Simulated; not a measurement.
# Li2PdO2: energies, forces and stress near the listed structure

Method: DFT PBE, scalar-relativistic, plane waves, PAW.

### Step 1. Starting point

It takes space group Immm (No. 71, orthorhombic). The conventional cell has a = 2.975 Å, b = 3.740 Å, c = 9.354 Å, α = 90.00°, β = 90.00°, γ = 90.00°. Li (site symmetry mm2) has 4 O at 1.87 to 2.06 Å as nearest neighbours. Pd (site symmetry mmm) is surrounded by 4 O at 2.00 Å. O (site symmetry mm2) is surrounded by 4 Li at 1.87 to 2.06 Å and 2 Pd at 2.00 Å.

As a file:

```
Li Pd O
1.0
    -1.48750    1.87000    4.67700
     1.48750   -1.87000    4.67700
     1.48750    1.87000   -4.67700
Li Pd O
2 1 2
Direct
  0.26500 0.26500 0.00000
  0.73500 0.73500 0.00000
  0.00000 0.00000 0.00000
  0.14300 0.64300 0.50000
  0.85700 0.35700 0.50000
```

The structure comes from the Crystallography Open Database.

### Step 2. Strain and moves within the space group

What differs from the listed cell: strain xx, yy, zz, yz, xz, xy = +8.1, -3.8, +2.2, +0.0, +0.0, +0.0 %; atoms moved by 0.06 Å root mean square, at most 0.07 Å.

input.yaml

```yaml
crystal:
  lattice:
    - [-1.608627125, 1.7987156, 4.78143741]
    - [1.608627125, -1.7987156, 4.78143741]
    - [1.608627125, 1.7987156, -4.78143741]
  atoms:
    - { symbol: Li, position: [0.2571159305, 0.2571159305, 0.0] }
    - { symbol: Li, position: [0.7428840695, 0.7428840695, 0.0] }
    - { symbol: Pd, position: [0.0, 0.0, 0.0] }
    - { symbol: O, position: [0.149379792, 0.649379792, 0.5] }
    - { symbol: O, position: [0.850620208, 0.350620208, 0.5] }
basis:
  ecutwfc: 420
kpoints:
  mp_grid: { grid: [12, 12, 12] }
hamiltonian:
  xc: pbe
scf:
  occupations: { method: gaussian, width: 0.02 }
output:
  forces: true
  stress: true
  eigenvalues: true
```

Q: Estimate wall time and peak memory on 1 thread of an x86-64 CPU, shared host.

About 14 s, with a peak of 0.59 GiB.
